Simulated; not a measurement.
The base level is the program, DFT PBE, scalar-relativistic, plane waves, PAW. All cells share a 420 eV cutoff and Γ-centred k meshes spaced about 0.3 Å⁻¹ or finer (0.25 for metals, 2π included). No spin polarisation.

Structures of Al3Cu2, relaxed with PBE:

A.

```cif
data_structure
_symmetry_space_group_name_H-M 'P4/mmm'
_symmetry_Int_Tables_number 123
_cell_length_a 2.8199
_cell_length_b 2.8199
_cell_length_c 9.3026
_cell_angle_alpha 90.000
_cell_angle_beta 90.000
_cell_angle_gamma 90.000
_cell_volume 73.97
loop_
_atom_site_label
_atom_site_type_symbol
_atom_site_symmetry_multiplicity
_atom_site_Wyckoff_symbol
_atom_site_fract_x
_atom_site_fract_y
_atom_site_fract_z
_atom_site_occupancy
Al1 Al 2 g 0.00000 0.00000 0.64054 1
Al2 Al 1 a 0.00000 0.00000 0.00000 1
Cu1 Cu 2 h 0.50000 0.50000 0.81586 1
```

B.

```cif
data_structure
_symmetry_space_group_name_H-M 'R-3m:H'
_symmetry_Int_Tables_number 166
_cell_length_a 2.8375
_cell_length_b 2.8375
_cell_length_c 30.9306
_cell_angle_alpha 90.000
_cell_angle_beta 90.000
_cell_angle_gamma 120.000
_cell_volume 215.67
loop_
_atom_site_label
_atom_site_type_symbol
_atom_site_symmetry_multiplicity
_atom_site_Wyckoff_symbol
_atom_site_fract_x
_atom_site_fract_y
_atom_site_fract_z
_atom_site_occupancy
Al1 Al 6 c 0.33333 0.66667 0.87024 1
Al2 Al 3 a 0.00000 0.00000 0.00000 1
Cu1 Cu 6 c 0.66667 0.33333 0.93462 1
```

C.

```cif
data_structure
_symmetry_space_group_name_H-M 'P-3m1'
_symmetry_Int_Tables_number 164
_cell_length_a 4.1425
_cell_length_b 4.1425
_cell_length_c 5.0383
_cell_angle_alpha 90.000
_cell_angle_beta 90.000
_cell_angle_gamma 120.000
_cell_volume 74.87
loop_
_atom_site_label
_atom_site_type_symbol
_atom_site_symmetry_multiplicity
_atom_site_Wyckoff_symbol
_atom_site_fract_x
_atom_site_fract_y
_atom_site_fract_z
_atom_site_occupancy
Al1 Al 1 a 0.00000 0.00000 0.00000 1
Al2 Al 2 d 0.33333 0.66667 0.64856 1
Cu1 Cu 2 d 0.33333 0.66667 0.15970 1
```

With PBE the energies per atom relative to A are: B +24 meV, C −37 meV.

**Question.** What do the differences become with r2SCAN (500 eV) at these PBE geometries?

**Answer.** The order stays C < A < B.

```json
{"cell": "A", "group": "P4/mmm", "coarse PBE screen (meV/atom, to 10)": "0", "PBE, fine mesh (meV/atom)": "0", "r2SCAN at the PBE cell (meV/atom)": "0", "r2SCAN pressure (GPa)": "-3.3", "gap PBE (eV)": "0.00", "gap r2SCAN (eV)": "0.00"}
{"cell": "B", "group": "R-3m", "coarse PBE screen (meV/atom, to 10)": "50", "PBE, fine mesh (meV/atom)": "24", "r2SCAN at the PBE cell (meV/atom)": "36", "r2SCAN pressure (GPa)": "-3.5", "gap PBE (eV)": "0.00", "gap r2SCAN (eV)": "0.00"}
{"cell": "C", "group": "P-3m1", "coarse PBE screen (meV/atom, to 10)": "-20", "PBE, fine mesh (meV/atom)": "-37", "r2SCAN at the PBE cell (meV/atom)": "-59", "r2SCAN pressure (GPa)": "-3.3", "gap PBE (eV)": "0.00", "gap r2SCAN (eV)": "0.00"}
```

Energies count from A, gaps are read on the mesh, and pressure is positive in compression.

The k mesh leaves some 4 meV/atom of noise in the energy of each metallic cell. With atoms moved at random, C came back. A and B had no clear such test and can be saddle points.

Wall-clock times, where recorded: r2SCAN single point (3 runs, 5 atoms), 26 to 45 s each on one thread; PBE cell relaxation (3 runs, 5 atoms), 50 s to 2 min each on one thread; PBE phonon run, 4.4 min on 3 threads. They ran on AMD EPYC 7R43 (Zen 3). Launch command of the longest: `dft run input.yaml --threads 3 --pin off --max-ram 7680MiB --backend cpu --events-out ev --progress --plain --runs-dir out`. The times give a sense of scale, and aren't a controlled comparison. The hosts were shared, so the times are rough. The program was a development build.
